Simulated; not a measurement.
Notes on BeGaSiH

```yaml
crystal:
  lattice:
    - [3.67350, -0.00456, -0.11869]
    - [-1.84070, 3.14299, 0.07961]
    - [-0.13818, 0.02724, 4.22079]
  atoms:
    - { symbol: H, position: [0.66935, 0.26565, 0.95393] }
    - { symbol: Si, position: [0.30543, 0.68192, 0.44451] }
    - { symbol: Ga, position: [0.68347, 0.27859, 0.57010] }
    - { symbol: Be, position: [0.00891, 0.98286, 0.02768] }
```

The numbers come from plane-wave PAW DFT: PBE, no spin polarisation, 420 eV, 6×6×4 (shifted by 0, 0, 0.5 steps) k points, fermi-dirac occupations (width 0.1 eV). Nothing was relaxed.

Task: Give the Bader charges.

Result: Bader charges in e: Be +1.07, Ga -0.68, Si +0.21, H -0.59. In the mean Be gives up most and Ga takes most.

Task: Is it stable against the elements?

Result: 1.16 eV an atom against the elements' usual phases (free molecules for gases, crystals otherwise, with no correction for O₂ or N₂), so at this geometry it isn't bound against them. Relaxing would lower it.

Task: Describe some of the short contacts.

Result: H–Ga at 1.62 Å: least valence density 0.64 e/Å³ and ELF 0.46 there. These are pseudo-fields; inside the PAW spheres they differ from the all-electron ones.

Task: What happens at the Fermi level?

Result: It is a metal, with about 0.75 states/eV a cell as the mean within 0.25 eV of the Fermi level, mostly Si p (35 %), Be s (23 %) and Ga p (14 %).

Task: Is the cell too large or too small?

Result: The pressure is 24.6 GPa (compression positive), so with the atoms held at these fractions the cell would first expand; the forces are large, so a full relaxation may end otherwise. The principal stresses -1.8, 15.8, 59.8 GPa differ, so its shape would change too.

Task: Where is the largest force?

Result: The largest is on Si2: 6.11 eV/Å, components (1.81, -4.35, -3.89). It makes 144° with the line to a nearest neighbour, Ga3 at 1.97 Å, pointing away from it.

Origin: a cell with some sites substituted, so it need not be a known compound. Caveats: the k mesh is coarse if the cell is a metal; atoms or cell far from equilibrium.

The run behind this (4 atoms in its input) took 70 s on 2 threads (processor not recorded). The program was a development build.
